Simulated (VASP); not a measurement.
# SrO: thermal expansion

SrO, Fm-3m (no. 225), 216 atoms in the cell. PBE, molecular dynamics; PAW potentials Sr_sv, O (PBE set).

Ensemble: NpT; Forces from: machine-learned force field; Force field trained on: 16 atoms, 2x2x2 mesh; Temperatures (K): 125, 250, 375, 500.

## Input

INCAR.step1:
```
ML_LMLFF = True         
ML_MODE  = run          
IBRION   = 0              # ionic algorithm
ISYM     = 0            
ML_OUTBLOCK= 10           
TEBEG    = 125          
TEEND    = 125          
MDALGO   = 3            
ISIF     = 3              # what is computed and relaxed
LANGEVIN_GAMMA= 5 5          
LANGEVIN_GAMMA_L= 5            
PMASS    = 500          
NSW      = 15000          # ionic steps
POTIM    = 1.0            # step
RANDOM_SEED= 938 0 0       
```

INCAR.step2, as INCAR.step1 but for:
```
- TEBEG = 125
- TEEND = 125
+ TEBEG = 250
+ TEEND = 250
```

INCAR.step3 to INCAR.step4 change the same tags again: TEBEG = 375, 500; TEEND = 375, 500.

KPOINTS:
```
k-points
0
Gamma
  1 1 1
```

POSCAR.step1:
```
SrO
1.0
   15.3978000000      0.0000000000      0.0000000000
    0.0000000000     15.3978000000      0.0000000000
    0.0000000000      0.0000000000     15.3978000000
Sr O
108 108
Direct
    0.1666666667      0.0000000000      0.0000000000
    0.1666666667      0.0000000000      0.3333333333
    0.1666666667      0.0000000000      0.6666666667
    0.1666666667      0.3333333333      0.0000000000
    0.1666666667      0.3333333333      0.3333333333
    0.1666666667      0.3333333333      0.6666666667
    0.1666666667      0.6666666667      0.0000000000
    0.1666666667      0.6666666667      0.3333333333
    0.1666666667      0.6666666667      0.6666666667
    0.5000000000      0.0000000000      0.0000000000
    0.5000000000      0.0000000000      0.3333333333
    0.5000000000      0.0000000000      0.6666666667
    0.5000000000      0.3333333333      0.0000000000
    0.5000000000      0.3333333333      0.3333333333
    0.5000000000      0.3333333333      0.6666666667
    0.5000000000      0.6666666667      0.0000000000
    0.5000000000      0.6666666667      0.3333333333
    0.5000000000      0.6666666667      0.6666666667
    0.8333333333      0.0000000000      0.0000000000
    0.8333333333      0.0000000000      0.3333333333
    0.8333333333      0.0000000000      0.6666666667
    0.8333333333      0.3333333333      0.0000000000
    0.8333333333      0.3333333333      0.3333333333
    0.8333333333      0.3333333333      0.6666666667
    0.8333333333      0.6666666667      0.0000000000
    0.8333333333      0.6666666667      0.3333333333
    0.8333333333      0.6666666667      0.6666666667
    0.1666666667      0.1666666667      0.1666666667
    0.1666666667      0.1666666667      0.5000000000
    0.1666666667      0.1666666667      0.8333333333
    0.1666666667      0.5000000000      0.1666666667
    0.1666666667      0.5000000000      0.5000000000
    0.1666666667      0.5000000000      0.8333333333
    0.1666666667      0.8333333333      0.1666666667
    0.1666666667      0.8333333333      0.5000000000
    0.1666666667      0.8333333333      0.8333333333
    0.5000000000      0.1666666667      0.1666666667
    0.5000000000      0.1666666667      0.5000000000
    0.5000000000      0.1666666667      0.8333333333
    0.5000000000      0.5000000000      0.1666666667
    0.5000000000      0.5000000000      0.5000000000
    0.5000000000      0.5000000000      0.8333333333
    0.5000000000      0.8333333333      0.1666666667
    0.5000000000      0.8333333333      0.5000000000
    0.5000000000      0.8333333333      0.8333333333
    0.8333333333      0.1666666667      0.1666666667
    0.8333333333      0.1666666667      0.5000000000
    0.8333333333      0.1666666667      0.8333333333
    0.8333333333      0.5000000000      0.1666666667
    0.8333333333      0.5000000000      0.5000000000
    0.8333333333      0.5000000000      0.8333333333
    0.8333333333      0.8333333333      0.1666666667
    0.8333333333      0.8333333333      0.5000000000
    0.8333333333      0.8333333333      0.8333333333
    0.0000000000      0.0000000000      0.1666666667
    0.0000000000      0.0000000000      0.5000000000
    0.0000000000      0.0000000000      0.8333333333
    0.0000000000      0.3333333333      0.1666666667
    0.0000000000      0.3333333333      0.5000000000
    0.0000000000      0.3333333333      0.8333333333
    0.0000000000      0.6666666667      0.1666666667
    0.0000000000      0.6666666667      0.5000000000
    0.0000000000      0.6666666667      0.8333333333
    0.3333333333      0.0000000000      0.1666666667
    0.3333333333      0.0000000000      0.5000000000
    0.3333333333      0.0000000000      0.8333333333
    0.3333333333      0.3333333333      0.1666666667
    0.3333333333      0.3333333333      0.5000000000
    0.3333333333      0.3333333333      0.8333333333
[... 95 lines left out ...]
    0.1666666667      0.0000000000      0.8333333333
    0.1666666667      0.3333333333      0.1666666667
    0.1666666667      0.3333333333      0.5000000000
    0.1666666667      0.3333333333      0.8333333333
    0.1666666667      0.6666666667      0.1666666667
    0.1666666667      0.6666666667      0.5000000000
    0.1666666667      0.6666666667      0.8333333333
    0.5000000000      0.0000000000      0.1666666667
    0.5000000000      0.0000000000      0.5000000000
    0.5000000000      0.0000000000      0.8333333333
    0.5000000000      0.3333333333      0.1666666667
    0.5000000000      0.3333333333      0.5000000000
    0.5000000000      0.3333333333      0.8333333333
    0.5000000000      0.6666666667      0.1666666667
    0.5000000000      0.6666666667      0.5000000000
    0.5000000000      0.6666666667      0.8333333333
    0.8333333333      0.0000000000      0.1666666667
    0.8333333333      0.0000000000      0.5000000000
    0.8333333333      0.0000000000      0.8333333333
    0.8333333333      0.3333333333      0.1666666667
    0.8333333333      0.3333333333      0.5000000000
    0.8333333333      0.3333333333      0.8333333333
    0.8333333333      0.6666666667      0.1666666667
    0.8333333333      0.6666666667      0.5000000000
    0.8333333333      0.6666666667      0.8333333333
    0.1666666667      0.1666666667      0.0000000000
    0.1666666667      0.1666666667      0.3333333333
    0.1666666667      0.1666666667      0.6666666667
    0.1666666667      0.5000000000      0.0000000000
    0.1666666667      0.5000000000      0.3333333333
    0.1666666667      0.5000000000      0.6666666667
    0.1666666667      0.8333333333      0.0000000000
    0.1666666667      0.8333333333      0.3333333333
    0.1666666667      0.8333333333      0.6666666667
    0.5000000000      0.1666666667      0.0000000000
    0.5000000000      0.1666666667      0.3333333333
    0.5000000000      0.1666666667      0.6666666667
    0.5000000000      0.5000000000      0.0000000000
    0.5000000000      0.5000000000      0.3333333333
    0.5000000000      0.5000000000      0.6666666667
    0.5000000000      0.8333333333      0.0000000000
    0.5000000000      0.8333333333      0.3333333333
    0.5000000000      0.8333333333      0.6666666667
    0.8333333333      0.1666666667      0.0000000000
    0.8333333333      0.1666666667      0.3333333333
    0.8333333333      0.1666666667      0.6666666667
    0.8333333333      0.5000000000      0.0000000000
    0.8333333333      0.5000000000      0.3333333333
    0.8333333333      0.5000000000      0.6666666667
    0.8333333333      0.8333333333      0.0000000000
    0.8333333333      0.8333333333      0.3333333333
    0.8333333333      0.8333333333      0.6666666667
```

Commands (each step's output is kept before the next begins):
```
cat potpaw_PBE.64/Sr_sv/POTCAR potpaw_PBE.64/O/POTCAR > POTCAR
cp ../ML_FF ML_FF
cp INCAR.step1 INCAR
cp POSCAR.step1 POSCAR
mpirun -np 8 vasp_std > vasp.out
cp CONTCAR POSCAR
cp ../ML_FF ML_FF
cp INCAR.step2 INCAR
mpirun -np 8 vasp_std > vasp.out
cp CONTCAR POSCAR
cp ../ML_FF ML_FF
cp INCAR.step3 INCAR
mpirun -np 8 vasp_std > vasp.out
cp CONTCAR POSCAR
cp ../ML_FF ML_FF
cp INCAR.step4 INCAR
mpirun -np 8 vasp_std > vasp.out
```

## Result

- Volume expansion (1/K): 0.0000472
- Heat capacity at constant pressure (kB/atom): 3.07
- Force error on the training data (eV/Å): 0.004
- Energy error on the training data (eV/atom): 0.0000

Averages by temperature:

| Temperature (K) | Volume (Å³/atom) | ± (Å³/atom) | Enthalpy less the first (meV/atom) | Mean square amplitude (Å²) | State |
|---|---|---|---|---|---|
| 125 | 17.724 | 0.003 | 0.0 | 0.0082 | solid |
| 250 | 17.827 | 0.005 | 32.9 | 0.0167 | solid |
| 375 | 17.933 | 0.007 | 65.9 | 0.0256 | solid |
| 500 | 18.041 | 0.009 | 99.2 | 0.0349 | solid |

REPORT:
```
MDALGO =   3
        LANGEVIN_GAMMA =     5.000    5.000
      LANGEVIN_GAMMA_L =     5.000
               SCALING =       0
                 CNEXP =     9.000   14.000
                 PMASS =   500.00000
   LATTICE_CONSTRAINTS =   T T T (X,Y,Z) = 9 degree(s) of freedom
           RANDOM_SEED =               938                0                0

   original number of atomic DOF:        648
   number of independent constraints:      0
   number of active DOF:                 648

  Atomic velocities initialized by STEP_tb

  Lattice velocities initialized by STEP_tb

========================================
         MD step No.      10
========================================

   p_b>      0.000      0.701      3.786      4.488

   t_b>    500.000    487.506    592.217    488.941

  >Energies
                    E_tot             E_pot             E_kin               EPS                ES
   e_b>   -0.12776632E+04   -0.12915042E+04    0.13840984E+02    0.00000000E+00    0.00000000E+00

           RANDOM_SEED =               938            14454                0

[... steps left out ...]

========================================
         MD step No.   15000
========================================

   p_b>      0.000      1.166      4.020      5.186

   t_b>    500.000    520.171    882.894    525.139

  >Energies
                    E_tot             E_pot             E_kin               EPS                ES
   e_b>   -0.12735770E+04   -0.12884427E+04    0.14865705E+02    0.00000000E+00    0.00000000E+00

           RANDOM_SEED =               938           711314               19
```

REPORT.step1:
```
MDALGO =   3
        LANGEVIN_GAMMA =     5.000    5.000
      LANGEVIN_GAMMA_L =     5.000
               SCALING =       0
                 CNEXP =     9.000   14.000
                 PMASS =   500.00000
   LATTICE_CONSTRAINTS =   T T T (X,Y,Z) = 9 degree(s) of freedom
           RANDOM_SEED =               938                0                0

   original number of atomic DOF:        648
   number of independent constraints:      0
   number of active DOF:                 648

  Atomic velocities initialized by STEP_tb

  Lattice velocities initialized by STEP_tb

========================================
         MD step No.      10
========================================

   p_b>      0.000     38.044      0.887     38.931

   t_b>    125.000    106.577    452.435    111.314

  >Energies
                    E_tot             E_pot             E_kin               EPS                ES
   e_b>   -0.12965606E+04   -0.12997117E+04    0.31510995E+01    0.00000000E+00    0.00000000E+00

           RANDOM_SEED =               938            14454                0

[... steps left out ...]

========================================
         MD step No.   15000
========================================

   p_b>      0.000      1.144      1.011      2.155

   t_b>    125.000    128.735    190.655    129.583

  >Energies
                    E_tot             E_pot             E_kin               EPS                ES
   e_b>   -0.12948993E+04   -0.12985676E+04    0.36682467E+01    0.00000000E+00    0.00000000E+00

           RANDOM_SEED =               938           711314               19
```

REPORT.step2:
```
MDALGO =   3
        LANGEVIN_GAMMA =     5.000    5.000
      LANGEVIN_GAMMA_L =     5.000
               SCALING =       0
                 CNEXP =     9.000   14.000
                 PMASS =   500.00000
   LATTICE_CONSTRAINTS =   T T T (X,Y,Z) = 9 degree(s) of freedom
           RANDOM_SEED =               938                0                0

   original number of atomic DOF:        648
   number of independent constraints:      0
   number of active DOF:                 648

  Atomic velocities initialized by STEP_tb

  Lattice velocities initialized by STEP_tb

========================================
         MD step No.      10
========================================

   p_b>      0.000      0.984      1.859      2.843

   t_b>    250.000    236.465    296.985    237.294

  >Energies
                    E_tot             E_pot             E_kin               EPS                ES
   e_b>   -0.12914697E+04   -0.12981870E+04    0.67173465E+01    0.00000000E+00    0.00000000E+00

           RANDOM_SEED =               938            14454                0

[... steps left out ...]

========================================
         MD step No.   15000
========================================

   p_b>      0.000      1.453      2.005      3.458

   t_b>    250.000    256.425    391.010    258.269

  >Energies
                    E_tot             E_pot             E_kin               EPS                ES
   e_b>   -0.12878777E+04   -0.12951888E+04    0.73110992E+01    0.00000000E+00    0.00000000E+00

           RANDOM_SEED =               938           711314               19
```

REPORT.step3:
```
MDALGO =   3
        LANGEVIN_GAMMA =     5.000    5.000
      LANGEVIN_GAMMA_L =     5.000
               SCALING =       0
                 CNEXP =     9.000   14.000
                 PMASS =   500.00000
   LATTICE_CONSTRAINTS =   T T T (X,Y,Z) = 9 degree(s) of freedom
           RANDOM_SEED =               938                0                0

   original number of atomic DOF:        648
   number of independent constraints:      0
   number of active DOF:                 648

  Atomic velocities initialized by STEP_tb

  Lattice velocities initialized by STEP_tb

========================================
         MD step No.      10
========================================

   p_b>      0.000      0.991      2.831      3.822

   t_b>    375.000    362.457    442.822    363.558

  >Energies
                    E_tot             E_pot             E_kin               EPS                ES
   e_b>   -0.12845501E+04   -0.12948418E+04    0.10291651E+02    0.00000000E+00    0.00000000E+00

           RANDOM_SEED =               938            14454                0

[... steps left out ...]

========================================
         MD step No.   15000
========================================

   p_b>      0.000      1.437      3.006      4.443

   t_b>    375.000    386.556    612.931    389.657

  >Energies
                    E_tot             E_pot             E_kin               EPS                ES
   e_b>   -0.12808068E+04   -0.12918373E+04    0.11030444E+02    0.00000000E+00    0.00000000E+00

           RANDOM_SEED =               938           711314               19
```

OSZICAR:
```
10 T=   489. E= -.12776632E+04 F= -.12915042E+04 E0= -.12915042E+04  EK= 0.13841E+02 SP= 0.00E+00 SK= 0.00E+00
     20 T=   458. E= -.12775157E+04 F= -.12904842E+04 E0= -.12904842E+04  EK= 0.12968E+02 SP= 0.00E+00 SK= 0.00E+00
     30 T=   443. E= -.12770361E+04 F= -.12895691E+04 E0= -.12895691E+04  EK= 0.12533E+02 SP= 0.00E+00 SK= 0.00E+00
     40 T=   435. E= -.12764440E+04 F= -.12887664E+04 E0= -.12887664E+04  EK= 0.12322E+02 SP= 0.00E+00 SK= 0.00E+00
     50 T=   416. E= -.12763907E+04 F= -.12881539E+04 E0= -.12881539E+04  EK= 0.11763E+02 SP= 0.00E+00 SK= 0.00E+00
     60 T=   424. E= -.12763335E+04 F= -.12883335E+04 E0= -.12883335E+04  EK= 0.12000E+02 SP= 0.00E+00 SK= 0.00E+00
     70 T=   455. E= -.12762052E+04 F= -.12890904E+04 E0= -.12890904E+04  EK= 0.12885E+02 SP= 0.00E+00 SK= 0.00E+00
     80 T=   476. E= -.12758887E+04 F= -.12893695E+04 E0= -.12893695E+04  EK= 0.13481E+02 SP= 0.00E+00 SK= 0.00E+00
     90 T=   464. E= -.12756571E+04 F= -.12887831E+04 E0= -.12887831E+04  EK= 0.13126E+02 SP= 0.00E+00 SK= 0.00E+00
    100 T=   444. E= -.12756904E+04 F= -.12882592E+04 E0= -.12882592E+04  EK= 0.12569E+02 SP= 0.00E+00 SK= 0.00E+00
[... left out ...]
  12690 T=   479. E= -.12748551E+04 F= -.12884233E+04 E0= -.12884233E+04  EK= 0.13568E+02 SP= 0.00E+00 SK= 0.00E+00
  13080 T=   496. E= -.12735075E+04 F= -.12875357E+04 E0= -.12875357E+04  EK= 0.14028E+02 SP= 0.00E+00 SK= 0.00E+00
  13460 T=   521. E= -.12721775E+04 F= -.12869267E+04 E0= -.12869267E+04  EK= 0.14749E+02 SP= 0.00E+00 SK= 0.00E+00
  13850 T=   502. E= -.12734824E+04 F= -.12876831E+04 E0= -.12876831E+04  EK= 0.14201E+02 SP= 0.00E+00 SK= 0.00E+00
  14230 T=   503. E= -.12733093E+04 F= -.12875584E+04 E0= -.12875584E+04  EK= 0.14249E+02 SP= 0.00E+00 SK= 0.00E+00
  14620 T=   468. E= -.12753445E+04 F= -.12885856E+04 E0= -.12885856E+04  EK= 0.13241E+02 SP= 0.00E+00 SK= 0.00E+00
  15000 T=   525. E= -.12735770E+04 F= -.12884427E+04 E0= -.12884427E+04  EK= 0.14866E+02 SP= 0.00E+00 SK= 0.00E+00
```

OSZICAR.step1:
```
10 T=   111. E= -.12965606E+04 F= -.12997117E+04 E0= -.12997117E+04  EK= 0.31511E+01 SP= 0.00E+00 SK= 0.00E+00
     20 T=    84. E= -.12964275E+04 F= -.12988110E+04 E0= -.12988110E+04  EK= 0.23834E+01 SP= 0.00E+00 SK= 0.00E+00
     30 T=    75. E= -.12962810E+04 F= -.12984086E+04 E0= -.12984086E+04  EK= 0.21276E+01 SP= 0.00E+00 SK= 0.00E+00
     40 T=    91. E= -.12961469E+04 F= -.12987233E+04 E0= -.12987233E+04  EK= 0.25764E+01 SP= 0.00E+00 SK= 0.00E+00
     50 T=   113. E= -.12960544E+04 F= -.12992629E+04 E0= -.12992629E+04  EK= 0.32085E+01 SP= 0.00E+00 SK= 0.00E+00
     60 T=   128. E= -.12960021E+04 F= -.12996308E+04 E0= -.12996308E+04  EK= 0.36286E+01 SP= 0.00E+00 SK= 0.00E+00
     70 T=   131. E= -.12960438E+04 F= -.12997504E+04 E0= -.12997504E+04  EK= 0.37066E+01 SP= 0.00E+00 SK= 0.00E+00
     80 T=   128. E= -.12960337E+04 F= -.12996633E+04 E0= -.12996633E+04  EK= 0.36296E+01 SP= 0.00E+00 SK= 0.00E+00
     90 T=   118. E= -.12959716E+04 F= -.12993206E+04 E0= -.12993206E+04  EK= 0.33490E+01 SP= 0.00E+00 SK= 0.00E+00
    100 T=   102. E= -.12959902E+04 F= -.12988743E+04 E0= -.12988743E+04  EK= 0.28841E+01 SP= 0.00E+00 SK= 0.00E+00
[... left out ...]
  12690 T=   116. E= -.12954281E+04 F= -.12987161E+04 E0= -.12987161E+04  EK= 0.32880E+01 SP= 0.00E+00 SK= 0.00E+00
  13080 T=   124. E= -.12947968E+04 F= -.12983030E+04 E0= -.12983030E+04  EK= 0.35061E+01 SP= 0.00E+00 SK= 0.00E+00
  13460 T=   134. E= -.12945923E+04 F= -.12983949E+04 E0= -.12983949E+04  EK= 0.38026E+01 SP= 0.00E+00 SK= 0.00E+00
  13850 T=   122. E= -.12949082E+04 F= -.12983616E+04 E0= -.12983616E+04  EK= 0.34534E+01 SP= 0.00E+00 SK= 0.00E+00
  14230 T=   125. E= -.12947248E+04 F= -.12982556E+04 E0= -.12982556E+04  EK= 0.35308E+01 SP= 0.00E+00 SK= 0.00E+00
  14620 T=   116. E= -.12954717E+04 F= -.12987624E+04 E0= -.12987624E+04  EK= 0.32907E+01 SP= 0.00E+00 SK= 0.00E+00
  15000 T=   130. E= -.12948993E+04 F= -.12985676E+04 E0= -.12985676E+04  EK= 0.36682E+01 SP= 0.00E+00 SK= 0.00E+00
```

OSZICAR.step2:
```
10 T=   237. E= -.12914697E+04 F= -.12981870E+04 E0= -.12981870E+04  EK= 0.67173E+01 SP= 0.00E+00 SK= 0.00E+00
     20 T=   206. E= -.12913162E+04 F= -.12971489E+04 E0= -.12971489E+04  EK= 0.58328E+01 SP= 0.00E+00 SK= 0.00E+00
     30 T=   186. E= -.12910054E+04 F= -.12962786E+04 E0= -.12962786E+04  EK= 0.52732E+01 SP= 0.00E+00 SK= 0.00E+00
     40 T=   183. E= -.12906359E+04 F= -.12958125E+04 E0= -.12958125E+04  EK= 0.51766E+01 SP= 0.00E+00 SK= 0.00E+00
     50 T=   183. E= -.12904512E+04 F= -.12956426E+04 E0= -.12956426E+04  EK= 0.51913E+01 SP= 0.00E+00 SK= 0.00E+00
     60 T=   191. E= -.12903899E+04 F= -.12957970E+04 E0= -.12957970E+04  EK= 0.54070E+01 SP= 0.00E+00 SK= 0.00E+00
     70 T=   206. E= -.12902965E+04 F= -.12961176E+04 E0= -.12961176E+04  EK= 0.58211E+01 SP= 0.00E+00 SK= 0.00E+00
     80 T=   218. E= -.12900876E+04 F= -.12962600E+04 E0= -.12962600E+04  EK= 0.61724E+01 SP= 0.00E+00 SK= 0.00E+00
     90 T=   213. E= -.12899209E+04 F= -.12959549E+04 E0= -.12959549E+04  EK= 0.60340E+01 SP= 0.00E+00 SK= 0.00E+00
    100 T=   200. E= -.12898932E+04 F= -.12955673E+04 E0= -.12955673E+04  EK= 0.56742E+01 SP= 0.00E+00 SK= 0.00E+00
[... left out ...]
  12690 T=   235. E= -.12887853E+04 F= -.12954298E+04 E0= -.12954298E+04  EK= 0.66445E+01 SP= 0.00E+00 SK= 0.00E+00
  13080 T=   249. E= -.12876828E+04 F= -.12947230E+04 E0= -.12947230E+04  EK= 0.70402E+01 SP= 0.00E+00 SK= 0.00E+00
  13460 T=   267. E= -.12870820E+04 F= -.12946504E+04 E0= -.12946504E+04  EK= 0.75684E+01 SP= 0.00E+00 SK= 0.00E+00
  13850 T=   246. E= -.12878440E+04 F= -.12948107E+04 E0= -.12948107E+04  EK= 0.69667E+01 SP= 0.00E+00 SK= 0.00E+00
  14230 T=   251. E= -.12875932E+04 F= -.12947096E+04 E0= -.12947096E+04  EK= 0.71165E+01 SP= 0.00E+00 SK= 0.00E+00
  14620 T=   229. E= -.12889138E+04 F= -.12953949E+04 E0= -.12953949E+04  EK= 0.64811E+01 SP= 0.00E+00 SK= 0.00E+00
  15000 T=   258. E= -.12878777E+04 F= -.12951888E+04 E0= -.12951888E+04  EK= 0.73111E+01 SP= 0.00E+00 SK= 0.00E+00
```

OSZICAR.step3:
```
10 T=   364. E= -.12845501E+04 F= -.12948418E+04 E0= -.12948418E+04  EK= 0.10292E+02 SP= 0.00E+00 SK= 0.00E+00
     20 T=   333. E= -.12843966E+04 F= -.12938267E+04 E0= -.12938267E+04  EK= 0.94301E+01 SP= 0.00E+00 SK= 0.00E+00
     30 T=   316. E= -.12839909E+04 F= -.12929384E+04 E0= -.12929384E+04  EK= 0.89474E+01 SP= 0.00E+00 SK= 0.00E+00
     40 T=   310. E= -.12835121E+04 F= -.12922863E+04 E0= -.12922863E+04  EK= 0.87742E+01 SP= 0.00E+00 SK= 0.00E+00
     50 T=   301. E= -.12833749E+04 F= -.12918832E+04 E0= -.12918832E+04  EK= 0.85083E+01 SP= 0.00E+00 SK= 0.00E+00
     60 T=   309. E= -.12833329E+04 F= -.12920697E+04 E0= -.12920697E+04  EK= 0.87368E+01 SP= 0.00E+00 SK= 0.00E+00
     70 T=   332. E= -.12832408E+04 F= -.12926253E+04 E0= -.12926253E+04  EK= 0.93844E+01 SP= 0.00E+00 SK= 0.00E+00
     80 T=   348. E= -.12829772E+04 F= -.12928410E+04 E0= -.12928410E+04  EK= 0.98638E+01 SP= 0.00E+00 SK= 0.00E+00
     90 T=   339. E= -.12827822E+04 F= -.12923790E+04 E0= -.12923790E+04  EK= 0.95967E+01 SP= 0.00E+00 SK= 0.00E+00
    100 T=   322. E= -.12827908E+04 F= -.12919004E+04 E0= -.12919004E+04  EK= 0.91096E+01 SP= 0.00E+00 SK= 0.00E+00
[... left out ...]
  12690 T=   357. E= -.12819331E+04 F= -.12920265E+04 E0= -.12920265E+04  EK= 0.10093E+02 SP= 0.00E+00 SK= 0.00E+00
  13080 T=   374. E= -.12806037E+04 F= -.12911814E+04 E0= -.12911814E+04  EK= 0.10578E+02 SP= 0.00E+00 SK= 0.00E+00
  13460 T=   396. E= -.12795910E+04 F= -.12908066E+04 E0= -.12908066E+04  EK= 0.11216E+02 SP= 0.00E+00 SK= 0.00E+00
  13850 T=   373. E= -.12807276E+04 F= -.12912735E+04 E0= -.12912735E+04  EK= 0.10546E+02 SP= 0.00E+00 SK= 0.00E+00
  14230 T=   378. E= -.12804916E+04 F= -.12911931E+04 E0= -.12911931E+04  EK= 0.10701E+02 SP= 0.00E+00 SK= 0.00E+00
  14620 T=   344. E= -.12822163E+04 F= -.12919457E+04 E0= -.12919457E+04  EK= 0.97293E+01 SP= 0.00E+00 SK= 0.00E+00
  15000 T=   390. E= -.12808068E+04 F= -.12918373E+04 E0= -.12918373E+04  EK= 0.11030E+02 SP= 0.00E+00 SK= 0.00E+00
```

Limits: the forces come from a machine-learned force field (ML_FF) trained on 16 atoms, 2x2x2 mesh in a run that isn't shown, not from a calculation at each step; the nuclei move classically: heat capacities belong near 3 kB/atom at any temperature, so values far from it show a badly sampled run, and the expansion is too large well below the Debye temperature; under about 180 K real nuclei are frozen more than here, so expansion and heat capacity are smaller there.

VASP 6.6.1 took 992 s on 8 cores (Intel Xeon Platinum 8259CL @ 2.50GHz (Skylake/Cascade Lake)), a shared host.
